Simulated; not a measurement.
The calculation used DFT PBE, scalar-relativistic, plane waves, PAW. All cells share a 420 eV cutoff and Γ-centred k meshes spaced at most about 0.3 Å⁻¹ (about 0.25 or finer for metals, 2π included). No spin polarisation.

Each guess is relaxed in cell and atoms at zero pressure, on a coarse mesh first where it starts far from rest and then on a converged one. The steps can't lower the symmetry of the start, but it can rise. Energies are static (0 K, no zero-point motion).

Two unrelaxed guesses for Si3B:

Guess 1.

```yaml
crystal:
  lattice:
    - [3.77612, 0.00000, 0.00000]
    - [0.00000, 3.77612, 0.00000]
    - [0.00000, 0.00000, 3.98499]
  atoms:
    - { symbol: Si, position: [0.00000, 0.00000, 0.50000] }
    - { symbol: Si, position: [0.00000, 0.50000, 0.00000] }
    - { symbol: Si, position: [0.50000, 0.00000, 0.00000] }
    - { symbol: B, position: [0.50000, 0.50000, 0.50000] }
```

Guess 2.

```yaml
crystal:
  lattice:
    - [4.76945, 0.00000, 0.00000]
    - [0.00000, 4.76945, 0.00000]
    - [0.00000, 0.00000, 4.76945]
  atoms:
    - { symbol: Si, position: [0.27327, 0.00000, 0.00000] }
    - { symbol: Si, position: [0.72673, 0.00000, 0.00000] }
    - { symbol: Si, position: [0.00000, 0.27327, 0.00000] }
    - { symbol: Si, position: [0.00000, 0.72673, 0.00000] }
    - { symbol: Si, position: [0.00000, 0.00000, 0.27327] }
    - { symbol: Si, position: [0.00000, 0.00000, 0.72673] }
    - { symbol: B, position: [0.00000, 0.00000, 0.00000] }
    - { symbol: B, position: [0.50000, 0.50000, 0.50000] }
```

Question: Which guess leads to the lower structure, and by how much?

Answer: Guess 1 ends lower, by 0.98 eV/atom. Guess 1: P4/mmm at 14.2 Å³/atom → Pm-3m (Cu3Au (L1_2) type) at 12.3 Å³/atom; Guess 2: Pm-3m at 13.6 Å³/atom → Pm-3m at 48.4 Å³/atom. Counting Si atoms around B (those within 1.25 times the shortest such distance or 1.15 times the sum of covalent radii; the shortest distance is added where it is long for a bond; a slash parts the counts of unlike sites), the end of guess 1 has B 12 from 2.6 Å and the end of guess 2 has B 6/24 from 5.4 Å. End of guess 1. Conventional cell: a = 3.660 Å. Around Si lie 4 B at 2.59 Å and 8 Si at 2.59 Å; around B lie 12 Si at 2.59 Å. End of guess 2. Conventional cell: a = 7.289 Å. Si is surrounded by 1 B at 1.96 Å, 4 Si at 2.77 Å, 1 Si at 3.37 Å, 1 Si at 3.92 Å and 5 B at 5.33–5.42 Å; B on its first site is surrounded by 6 Si at 1.96 Å; around B on its second site lie 24 Si at 5.42 Å (long contacts).

Ends held by symmetry can be saddle points. Neither end is the lowest form computed: that has Si and B ordered on diamond sites, space group Pmmn (No. 59) and lies 0.80 eV/atom below the better end. Even the lowest of the cells shown lies +0.96 eV/atom against the elements. No dispersion correction is applied, so the spacing and binding between layers, chains or molecules are poorly described (Pm-3m at 48.4 Å³/atom), and this can change margins and order among such cells. Some types were kept out of the candidates beforehand, so the set may lack a known form.
